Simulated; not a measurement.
Is this DyBi structure a true minimum?

The structure comes from a generated guess, relaxed at this level; another structure or a mixture of phases may lie lower.

Theory: DFT PBE, scalar-relativistic, plane waves, PAW, and for the lanthanide a 4f-in-core norm-conserving potential. Cutoff 630 eV; k points 16×16×16 on the computed 2-atom cell (Γ-centred); Gaussian smearing, width 0.10 eV; no spin polarisation.

The cell below (2 atoms, space group Fm-3m (No. 225)) is relaxed within its symmetry.

```cif
data_structure
_symmetry_space_group_name_H-M 'P 1'
_symmetry_Int_Tables_number 1
_cell_length_a 4.4694
_cell_length_b 4.4694
_cell_length_c 4.4694
_cell_angle_alpha 60.000
_cell_angle_beta 60.000
_cell_angle_gamma 60.000
_cell_volume 63.13
loop_
_atom_site_label
_atom_site_type_symbol
_atom_site_fract_x
_atom_site_fract_y
_atom_site_fract_z
_atom_site_occupancy
Dy1 Dy 0.00000 0.00000 0.00000 1
Bi1 Bi 0.50000 0.50000 0.50000 1
```

For the test a repeat of it with 4 atoms (edges 4.47, 4.47, 7.74 Å) was strained at random (σ = 1.5 % a component), the atoms were moved at random (σ = 0.05 Å), and all was relaxed again on a coarse 6×6×6 mesh (in the run’s order of axes) with 0.20 eV smearing, with no symmetry imposed.

Spin–orbit coupling, which can matter for Bi, is left out.

**Question.** What happens?

**Answer.** It returns, within 1 meV/atom of the unmoved cell on that mesh and with the same symmetry when read at 0.1 Å. No instability shows in this cell; modes of other wave vectors, which need another repeat, aren't tested.

The lanthanide is trivalent by construction, without f bands, f moments or other valences.

Wall times, where recorded: PBE single point (4 atoms), 16 s; PBE cell relaxation (2 runs, 2 to 4 atoms), 36 s to 5.6 min each. They ran on one thread of Intel Xeon at 2.7 GHz. Launch command: `dft run input.yaml --threads 1 --pin off --max-ram 2560MiB --backend cpu --events-out ev --progress --plain --runs-dir out`. The times give a sense of scale, and aren't a controlled comparison. The hosts were shared, so the times are rough. The program was a development build.
